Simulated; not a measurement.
Trial structures of Ru2C: starts and ends

Level of theory: DFT PBE, scalar-relativistic, plane waves, PAW. All cells share a 420 eV cutoff and Γ-centred k meshes spaced about 0.3 Å⁻¹ or finer (0.25 for metals, 2π included). No spin polarisation in the final relaxations.

Each guess was relaxed in cell and atoms at zero pressure, within the symmetry of its start. These are static total energies at zero pressure. Coordination counts C atoms around Ru (those within 1.25 times the shortest such distance or 1.15 times the sum of covalent radii, 1.27 where that leaves under three; a plus sign parts nearer from farther groups; the shortest distance is added where it exceeds 1.18 times the sum of covalent radii; a slash parts the counts of unlike sites).

```csv
guess,made from,start group,V start (Å³/atom),end group,V end (Å³/atom),coordination at the end,gap on mesh (eV),E over the lowest end (meV/atom)
1,CrSb2 type,Pnnm,12.4,Pnnm (anti-CaCl2),11.5,Ru 3,0,23
2,a cell proposed by chemical analogy,P-3m1,12.6,P-3m1,11.4,Ru 1/4+9 from 4.6 Å,0,65
3,Cs2O type,R-3m,11.9,R-3m (anti-cadmium chloride),11.3,Ru 3,0,131
4,a cell proposed by chemical analogy,Pbcn,12.6,Pbcn,11.5,Ru 3,0,0
5,a cell proposed by chemical analogy,P6_3/mmc,12.6,P6_3/mmc (anti-2H molybdenite),11.2,Ru 3,0,30
6,a cell proposed by chemical analogy,Fd-3m,12.6,?,?,?,?,?
```

Guess 6 as it starts:

```cif
data_structure
_symmetry_space_group_name_H-M 'Fd-3m:1'
_symmetry_Int_Tables_number 227
_cell_length_a 8.4600
_cell_length_b 8.4600
_cell_length_c 8.4600
_cell_angle_alpha 90.000
_cell_angle_beta 90.000
_cell_angle_gamma 90.000
_cell_volume 605.50
loop_
_atom_site_label
_atom_site_type_symbol
_atom_site_symmetry_multiplicity
_atom_site_Wyckoff_symbol
_atom_site_fract_x
_atom_site_fract_y
_atom_site_fract_z
_atom_site_occupancy
Ru1 Ru 32 e 0.88000 0.12000 0.12000 1
C1 C 16 c 0.87500 0.87500 0.12500 1
```

Question: Fill in the missing row: what does this guess relax into, and where does it rank?

Answer: It ends in space group Fd-3m (No. 227), with a = 8.165 Å, 11.3 Å³/atom and no gap; its coordination is Ru 3. It lies 140 meV/atom over the lowest end, above guess 3 and so the highest of the set. Counting C atoms around Ru, this end and the lowest (guess 4) both have Ru 3.

```yaml
crystal:
  lattice:
    - [0.00000, 4.08269, 4.08269]
    - [4.08269, 0.00000, 4.08269]
    - [4.08269, 4.08269, 0.00000]
  atoms:
    - { symbol: Ru, position: [0.89114, 0.36962, 0.36962] }
    - { symbol: Ru, position: [0.36962, 0.36962, 0.89114] }
    - { symbol: Ru, position: [0.88038, 0.35886, 0.88038] }
    - { symbol: Ru, position: [0.36962, 0.89114, 0.36962] }
    - { symbol: Ru, position: [0.36962, 0.36962, 0.36962] }
    - { symbol: Ru, position: [0.35886, 0.88038, 0.88038] }
    - { symbol: Ru, position: [0.88038, 0.88038, 0.35886] }
    - { symbol: Ru, position: [0.88038, 0.88038, 0.88038] }
    - { symbol: C, position: [0.62500, 0.62500, 0.12500] }
    - { symbol: C, position: [0.12500, 0.62500, 0.62500] }
    - { symbol: C, position: [0.62500, 0.62500, 0.62500] }
    - { symbol: C, position: [0.62500, 0.12500, 0.62500] }
```

Energies over the elements count from the elements' standard structures at the same level, with no fitted energy shifts.

Question: Is the lowest end bound against the elements?

Answer: No: its formation energy is +0.31 eV/atom. The separate elements lie lower, so it is unstable against them.

For metals, differences of a few meV/atom aren't resolved. The reference form of C is held partly by dispersion forces, which this level lacks. With atoms moved at random, Pbcn and Pnnm came back. Without a clear test, and held by symmetry: P6_3/mmc, P-3m1, R-3m and Fd-3m. A lower structure may well exist outside this small set. Some structure types and database cells were kept out of the candidates from the start, so a known form may be missing.

Time and hardware: 12 of the runs behind this (PBE cell relaxation; inputs of 3 to 12 atoms) took 17 s to 7.4 min of wall time each (median 86 s), on one thread of Intel Xeon Platinum 8259CL (Skylake/Cascade Lake). Launch command: `dft run input.yaml --threads 1 --pin off --max-ram 2560MiB --backend cpu --events-out ev --progress --plain --runs-dir out`. The hosts were shared with other jobs. The program was a development build.
